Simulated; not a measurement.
Molecular dynamics on a 2×2×2 supercell (24 atoms) of Cu₂Se (antifluorite), relaxed with r2SCAN. Forces come from PBEsol: a Nosé-Hoover thermostat at fixed volume, 300 K, steps of 2 fs. Spin polarisation is off, nuclei are classical, and the run is far too short for thermal averages. The structure comes from a prototype and may be hypothetical.

```yaml
crystal:
  lattice:
    - [0.0, 5.7749697254, 5.7749697254]
    - [5.7749697254, 0.0, 5.7749697254]
    - [5.7749697254, 5.7749697254, 0.0]
  atoms:
    - { symbol: Se, position: [0.0, 0.0, 0.0] }
    - { symbol: Cu, position: [0.125, 0.125, 0.125] }
    - { symbol: Cu, position: [0.375, 0.375, 0.375] }
    - { symbol: Se, position: [0.0, 0.0, 0.5] }
    - { symbol: Cu, position: [0.125, 0.125, 0.625] }
    - { symbol: Cu, position: [0.375, 0.375, 0.875] }
    - { symbol: Se, position: [0.0, 0.5, 0.0] }
    - { symbol: Cu, position: [0.125, 0.625, 0.125] }
    - { symbol: Cu, position: [0.375, 0.875, 0.375] }
    - { symbol: Se, position: [0.0, 0.5, 0.5] }
    - { symbol: Cu, position: [0.125, 0.625, 0.625] }
    - { symbol: Cu, position: [0.375, 0.875, 0.875] }
    - { symbol: Se, position: [0.5, 0.0, 0.0] }
    - { symbol: Cu, position: [0.625, 0.125, 0.125] }
    - { symbol: Cu, position: [0.875, 0.375, 0.375] }
    - { symbol: Se, position: [0.5, 0.0, 0.5] }
    - { symbol: Cu, position: [0.625, 0.125, 0.625] }
    - { symbol: Cu, position: [0.875, 0.375, 0.875] }
    - { symbol: Se, position: [0.5, 0.5, 0.0] }
    - { symbol: Cu, position: [0.625, 0.625, 0.125] }
    - { symbol: Cu, position: [0.875, 0.875, 0.375] }
    - { symbol: Se, position: [0.5, 0.5, 0.5] }
    - { symbol: Cu, position: [0.625, 0.625, 0.625] }
    - { symbol: Cu, position: [0.875, 0.875, 0.875] }
kpoints:
  mp_grid: { grid: [2, 2, 2] }
hamiltonian:
  xc: pbesol
scf:
  occupations: { method: fermi_dirac, width: 0.026 }
md:
  ensemble: nvt_nose_hoover
  temperature: 300
  timestep: 2.0
  n_steps: 40
  initial_velocities: maxwell_boltzmann
  seed: 6942
```

Command: `dft run input.yaml --threads 4 --pin off --max-ram 3686MiB --backend cpu --events-out ev --progress --plain --runs-dir out`. It ended after 7.6 min on 4 threads of Intel(R) Xeon(R) Processor @ 2.50GHz (Skylake/Cascade Lake) (shared host); peak host memory 2.7 GiB.

```
step  t (fs)  T (K)  free energy F from step 0 (meV/atom)  kinetic energy (meV/atom)  largest force (eV/Å)
   0       0    300                                   0.0                       37.2                  0.00
   1       2    300                                   0.1                       37.1                  0.08
   2       4    298                                   0.2                       36.9                  0.17
   3       6    296                                   0.6                       36.6                  0.26
   4       8    292                                   1.0                       36.2                  0.34
   5      10    288                                   1.5                       35.6                  0.43
   6      12    282                                   2.2                       35.0                  0.52
   7      14    276                                   2.9                       34.2                  0.60
   8      16    269                                   3.8                       33.4                  0.69
   9      18    262                                   4.7                       32.4                  0.77
  10      20    254                                   5.8                       31.5                  0.84
  11      22    245                                   6.8                       30.4                  0.92
  12      24    237                                   7.9                       29.3                  0.99
  13      26    228                                   9.0                       28.2                  1.06
  14      28    219                                  10.1                       27.2                  1.12
  15      30    211                                  11.2                       26.1                  1.17
  16      32    202                                  12.3                       25.1                  1.22
  17      34    195                                  13.3                       24.1                  1.27
  18      36    188                                  14.2                       23.3                  1.31
```

The temperature goes from 300 K to 188 K in 36 fs. The thermostat hasn't had time to restore it. The atoms start on their lattice sites with kinetic energy alone, so much of it first passes into potential energy. By the last step the atoms have moved 0.11 Å in the root mean square, the drift of the whole cell taken out, 0.17 Å at most. The job's limit cut the run after 18 of 40 steps.

Positions (Å) and forces (eV/Å) at step 18:
```
Se   0.167  -0.002   0.000    -0.862   0.399   0.207
Cu   1.448   1.485   1.465     0.195   0.090  -0.031
Cu   4.341   4.313   4.383     0.008   0.018  -0.233
Se   2.813   2.896  -0.097     0.409   0.211   0.388
Cu   4.349   4.332   1.409    -0.009  -0.018   0.007
Cu   7.213   7.205   4.348     0.115  -0.241   0.278
Se   2.846  -0.101   2.884     0.214   0.640   0.092
Cu   4.318   1.404   4.356    -0.068   0.017  -0.048
Cu   7.319   4.268   7.216    -0.170   0.041  -0.009
Se   5.882   2.862   2.878    -1.268   0.315   0.022
Cu   7.220   4.333   4.256    -0.262   0.223   0.321
Cu  10.070   7.317   7.291    -0.042   0.000   0.007
Se   0.105   2.840   2.935    -0.375  -0.079  -0.100
Cu   1.369   4.360   4.376     0.251  -0.106  -0.271
Cu   4.308   7.254   7.234    -0.100   0.212   0.092
Se   2.824   5.785   2.801     0.635  -0.231  -0.133
Cu   4.247   7.255   4.414     0.199  -0.190  -0.189
Cu   7.233  10.049   7.123    -0.156   0.015   0.246
Se   2.873   2.914   5.776     0.666  -0.582  -0.396
Cu   4.326   4.272   7.374     0.135  -0.135  -0.141
Cu   7.249   7.246  10.011     0.042  -0.230   0.142
Se   5.646   5.768   5.834     0.177  -0.152  -0.158
Cu   7.144   7.268   7.209     0.187  -0.235  -0.300
Cu  10.176  10.211  10.044     0.079   0.016   0.205
```
